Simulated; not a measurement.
SrTe in the zincblende structure, relaxed with r2SCAN: the symmetry is F-43m (No. 216, cubic); a = 7.450 Å in the conventional setting, 51.68 Å³ an atom. Around Sr lie 4 Te at 3.23 Å; around Te lie 4 Sr at 3.23 Å. One-shot G0W0@PBE on a 4×4×4 mesh (contour deformation, no spin-orbit coupling), from a PBE gap of 2.766 eV over the mesh points (the G0W0 gap is indirect on the mesh); the number N of bands summed and the screening cutoff rise together. No spin polarisation and no zero-point or thermal motion; the cell was built from a prototype and may be hypothetical.

```tsv
N	cutoff (eV)	1000/N	G0W0 gap (eV)
247	100	4.049	4.020
579	180	1.727	4.084
```

Q: Lay a straight line in 1000/N through these rows.

A: The slope is -0.0276 eV per unit of 1000/N and the intercept 4.132 eV.

Q: Predict the gap at N = 1112 (260 eV).

A: 4.132 + (-0.0276) × 0.899 = 4.107 eV; the run gives 4.108 eV, +0.001 eV from the line.

Q: With that run's result added, what limit do the last two rows suggest?

A: Their slope is (4.108 − 4.084)/(0.899 − 1.727) = -0.0290, which meets 1/N = 0 at 4.13 eV, against 4.132 eV from the first line. The two lines nearly agree; the k mesh isn't extrapolated.

Spin-orbit coupling is left out, which matters wherever the heavy atoms make up the band edges.

Cost: 3 timed runs behind this (inputs of 2 atoms) took 7.8 to 65 s of wall time each, on one NVIDIA H100 GPU, with one thread of AMD EPYC 7R13 (Zen 3). The hosts were shared, so the times are rough. The program was a development build.
